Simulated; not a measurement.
**Energy ranking of LuF4 structures**

Theory: DFT PBE, scalar-relativistic, plane waves, PAW. All cells share a 420 eV cutoff and Γ-centred k meshes spaced at most about 0.3 Å⁻¹ (about 0.25 or finer for metals, 2π included). No spin polarisation.

Energies over the elements count from the elements' standard structures at the same level (F₂ as a molecule), with no fitted energy shifts.

All energies are static (0 K, no zero-point motion). Larger cells and other orderings weren't all tried, so the list isn't exhaustive. Weakly bound directions are ill-defined at this level, which has no dispersion term (F-43m), and this can change margins and order among such cells. In Im-3m, F-43m, Pm-3m an odd number of electrons in the primitive cell allows no gap without spin; a larger cell or a magnetic state could open one. A magnetic state wasn't ruled out in cells without spin, among them Im-3m, F-43m, Pm-3m.

Invented guesses were relaxed alike, and ends that match in structure were merged. ΔE counts from the first row. Coordination counts F atoms around Lu (those within 1.25 times the shortest such distance or 1.15 times the sum of covalent radii; a plus sign parts nearer from farther groups). The ends were matched against large subsets of the Crystallography Open Database and the Materials Project, so a missing match doesn't prove that a structure is unreported.

```json
{"#": "1", "reached from": "MnGa4 type (Im-3m)", "type and space group": "Im-3m (No. 229)", "atoms": "5", "Å³/atom": "13.8", "coordination": "Lu 8", "ΔE (meV/atom)": "0", "gap on mesh (eV)": "0.00", "in databases": "no match"}
{"#": "2", "reached from": "SO4 type (F-43m)", "type and space group": "F-43m (No. 216)", "atoms": "5", "Å³/atom": "46.4", "coordination": "Lu 4", "ΔE (meV/atom)": "413", "gap on mesh (eV)": "0.00", "in databases": "no match"}
{"#": "3", "reached from": "random cell", "type and space group": "Pm-3m (No. 221)", "atoms": "5", "Å³/atom": "12.7", "coordination": "Lu 12+8", "ΔE (meV/atom)": "1511", "gap on mesh (eV)": "0.00", "in databases": "no match"}
```

The lowest: Space group Im-3m (No. 229), cubic, a = 5.169 Å. Lu is surrounded by 8 F at 2.24 Å; around F lie 2 Lu at 2.24 Å and 6 F at 2.58 Å. Its energy over the elements is −3.04 eV/atom. Whether it is stable depends on the other phases of the system, which aren't compared here. An observed structure of this formula, if there is one, may be missing.

```cif
data_structure
_symmetry_space_group_name_H-M 'Im-3m'
_symmetry_Int_Tables_number 229
_cell_length_a 5.1690
_cell_length_b 5.1690
_cell_length_c 5.1690
_cell_angle_alpha 90.000
_cell_angle_beta 90.000
_cell_angle_gamma 90.000
_cell_volume 138.11
loop_
_atom_site_label
_atom_site_type_symbol
_atom_site_symmetry_multiplicity
_atom_site_Wyckoff_symbol
_atom_site_fract_x
_atom_site_fract_y
_atom_site_fract_z
_atom_site_occupancy
Lu1 Lu 2 a 0.00000 0.00000 0.00000 1
F1 F 8 c 0.25000 0.25000 0.75000 1
```

The second: Space group F-43m (No. 216), cubic, a = 9.753 Å. Lu has 4 F at 2.01 Å; F has 1 Lu at 2.01 Å. Counting F atoms around Lu, the first has Lu 8 and the second has Lu 4. Cells relaxed within their symmetry can be saddle points.

```cif
data_structure
_symmetry_space_group_name_H-M 'F-43m'
_symmetry_Int_Tables_number 216
_cell_length_a 9.7532
_cell_length_b 9.7532
_cell_length_c 9.7532
_cell_angle_alpha 90.000
_cell_angle_beta 90.000
_cell_angle_gamma 90.000
_cell_volume 927.76
loop_
_atom_site_label
_atom_site_type_symbol
_atom_site_symmetry_multiplicity
_atom_site_Wyckoff_symbol
_atom_site_fract_x
_atom_site_fract_y
_atom_site_fract_z
_atom_site_occupancy
Lu1 Lu 4 a 0.00000 0.00000 0.00000 1
F1 F 16 e 0.11875 0.38125 0.61875 1
```

Some types were kept out of the candidates beforehand, so the set may lack a known form.
